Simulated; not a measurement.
# YTe (rocksalt): a single-point run

Wanted: a converged single-point run for YTe (rocksalt), and a check of what comes out. The structure is shown as the input types it.

Program: an electronic-structure code. Level of theory: DFT PBE, scalar-relativistic, plane waves, PAW. These are calculated values, not measurements.

2 further runs of the same task are left out: 1 that didn't finish, 1 set aside as unsound or not needed.

### Step 1. The starting structure

The structure is cubic, space group Fm-3m (No. 225). The conventional cell has a = 6.168 Å, b = 6.168 Å, c = 6.168 Å, α = 90.00°, β = 90.00°, γ = 90.00°. Around Y (site symmetry m-3m) lie 6 Te at 3.08 Å. Around Te (site symmetry m-3m) lie 6 Y at 3.08 Å.

As a file:

```
CELL_PARAMETERS angstrom
0.00000 3.08385 3.08385
3.08385 0.00000 3.08385
3.08385 3.08385 0.00000
ATOMIC_POSITIONS crystal
Y 0.50000 0.50000 0.50000
Te 0.00000 0.00000 0.00000
```

### Step 2. The run

The input, input.yaml:

```yaml
crystal:
  lattice:
    - [0.0, 3.0838505176, 3.0838505176]
    - [3.0838505176, 0.0, 3.0838505176]
    - [3.0838505176, 3.0838505176, 0.0]
  atoms:
    - { symbol: "Y", position: [0.5, 0.5, 0.5] }
    - { symbol: Te, position: [0.0, 0.0, 0.0] }
basis:
  ecutwfc: 420
  ecutrho_ratio: 4
kpoints:
  mp_grid: { grid: [1, 1, 1] }
hamiltonian:
  xc: pbe
scf:
  occupations: { method: gaussian, width: 0.05 }
  max_iter: 100
output:
  forces: true
  stress: true
```

Run with:

```bash
> dft run input.yaml --threads 2 --pin off --max-ram 2662MiB --backend cpu --events-out ev --progress --plain --runs-dir out
```

Q: Will this input give a usable result? If not, why, and what should change?

This run ends as converged. It gives a pressure of 40 GPa, which is large; a structure far from rest gives such values too, whatever the setting.

The suspect setting: kpoints.mp_grid.grid is [1, 1, 1]. The zone is sampled at a single point, which suits only large cells or molecules.

Run again and compare: set kpoints.mp_grid.grid to [10, 10, 10].

Timing: of two timed runs behind this (inputs of 2 atoms), the shorter needed 0.29 s of wall time and the longer 1.1 s, on 2 threads of Arm Neoverse V2. Among them: PBE single point, 1.1 s. The hosts were shared, so the times are rough. The program was a development build.
